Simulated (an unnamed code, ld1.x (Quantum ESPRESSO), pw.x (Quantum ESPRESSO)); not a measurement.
chromium (Cr): does the PAW potential hold in the solid?

chromium, PAW, made with ld1.x (Quantum ESPRESSO) 7.5 (PBE, scalar-relativistic). Core [Ar], reference 3d5 4s1 4p0. Waves: 4s (bound): rcut 1.95, rcutus 2.70 bohr; 4s channel at 0.6 Ry: rcut 1.95, rcutus 2.70 bohr; 4p (bound, empty): rcut 2.10, rcutus 2.85 bohr; 4p channel at 0.55 Ry: rcut 2.10, rcutus 2.85 bohr; 3d (bound): rcut 1.60, rcutus 2.15 bohr; 3d channel at 1.95 Ry: rcut 1.60, rcutus 2.15 bohr. Local part: all-electron potential smoothed inside 2.45 bohr (lloc = -1). Core correction: none. Augmentation charge: BESSEL, radius 1.20 bohr.

Crystal test: fcc Cr in pw.x 7.5, no spin, 15³ k-points, Fermi–Dirac smearing 0.01 Ry, cutoffs 45/360 Ry. The reference is all-electron LAPW (unnamed code) with the same functional, mesh and smearing; V0 and B0 come from Birch–Murnaghan fits to the pressures at five volumes. Errors are pseudo minus all-electron; Δ is the rms difference of the E(V) curves that follow from these fits, minima aligned, over ±6 % about the mean V0. Mesh and smearing are coarse, so the numbers serve the comparison and aren't converged zero-temperature values; the lattice is a test structure that the element need not adopt. Spin polarisation and strong correlation are left out, which matters for this element.

```tsv
V (Å³/atom)	P all-electron (GPa)	P pseudo (GPa)
11.350	12.72	17.73
11.648	5.67	10.19
11.947	-0.53	3.54
12.246	-5.97	-2.37
12.544	-10.76	-7.60
```

All-electron: a0 = 3.626 Å (V0 = 11.92 Å³/atom), B0 = 234.3 GPa.

Pseudopotential: mean pressure error (GPa): +4.07; a0 (Å): 3.646; a0 error (%): +0.56; B0 error (%): +1.1; Δ (meV/atom): 10.4. The largest radius (2.85 bohr) exceeds half the bond length (2.42 bohr), so the spheres overlap, which is one possible source of error among others. This is a poor potential for the solid. Atomic configuration tests: 2 of 7 tests not solved or not reliable.

Question: At the middle volume, how do free energy and pressure move when the wave cutoff is lowered (ecutrho held at 360 Ry)?

Answer:

| cutoff (Ry) | shift of F (meV/atom) | shift of P (GPa) |
| --- | --- | --- |
| 20 | +152.0 | -14.34 |
| 27 | +17.1 | +0.13 |
| 36 | +3.5 | -0.36 |

The run at the middle volume (120 k-points, 9 iterations) took about 8.7 s on one core of a shared host (Neoverse-V2, 96 threads, 742 GiB, load 42).
